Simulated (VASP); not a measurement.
## CsI (zincblende): gaps by functional in VASP

```
Cs I
1.0
     0.00000    4.37102    4.37102
     4.37102    0.00000    4.37102
     4.37102    4.37102    0.00000
Cs I
1 1
Cartesian
  0.0000 0.0000 0.0000
  2.1855 2.1855 2.1855
```

All runs share this cell. Band v is the last that the valence electrons fill when counted band by band, and c is the next. A negative gap between them is a band overlap, as in a metal.

Question: Rank these levels of theory by the band gap that they give, smallest first.
A. PBE with spin–orbit coupling
B. r²SCAN
C. LDA
D. PBE
E. PBEsol

Answer: A (3.46 eV), C (3.51 eV), D (3.72 eV), E (3.78 eV), B (4.28 eV).

Timing: 5 timed runs behind this (inputs of 2 atoms) needed 56 s to 6.9 min of wall time each (median 65 s), on one MPI rank of Intel Xeon Platinum 8488C. The hosts were shared with other jobs, which can slow a run.
